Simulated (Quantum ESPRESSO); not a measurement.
The system is LiP.

```
CELL_PARAMETERS angstrom
1.74756 1.00895 3.06963
-1.74756 1.00895 3.06963
0.00000 -2.01791 3.06963
ATOMIC_POSITIONS crystal
Li 0.00778 0.00778 0.00778
P 0.47122 0.47122 0.47122
```

The cell was built by a generator and needn't be a form met in nature.

Base run:

```yaml
Program: Quantum ESPRESSO 7.5
Functional: PBE
Potentials_or_basis: SSSP 1.3 efficiency PBE
Cutoff: 748 eV
Density_cutoff: 5987 eV
k_mesh: 9 × 9 × 9
Occupations: fermi-dirac, width 0.05 eV
Spin: no spin polarisation
```

Its results: band gap on the k mesh none (metal or under the smearing width); pressure 0.5 GPa; largest force 1.237 eV/Å.

**Question.** The run is repeated on the same cell with these changes: potentials or basis from SSSP 1.3 efficiency PBE to JTH 2.0 PBE; cutoff from 748 eV to 490 eV; density cutoff from 5987 eV to 2939 eV; dispersion from none to D3M(BJ). What comes out?

**Answer.** Band gap on the k mesh none (metal or under the smearing width); pressure -6.0 GPa; largest force 1.283 eV/Å.

Caveats: forces of over 1 eV/Å show positions far from the minimum, so gaps and moduli don't describe the material at rest; the cutoff is low for these files, which shifts pressure and relaxed volume (some runs); pairwise dispersion overbinds metals, which lowers pressure and volume (some runs).

Not every run made on this cell is shown here.

Of two timed runs behind this (inputs of 2 atoms), the shorter needed 13 s of wall time and the longer 17 s, on one thread of Intel Xeon Platinum 8488C (Sapphire Rapids). Of these: PBE single point, 17 s. Launch command of the longer: `OMP_NUM_THREADS=1 pw.x -in pw.in > pw.out`. The hosts were shared with other jobs.
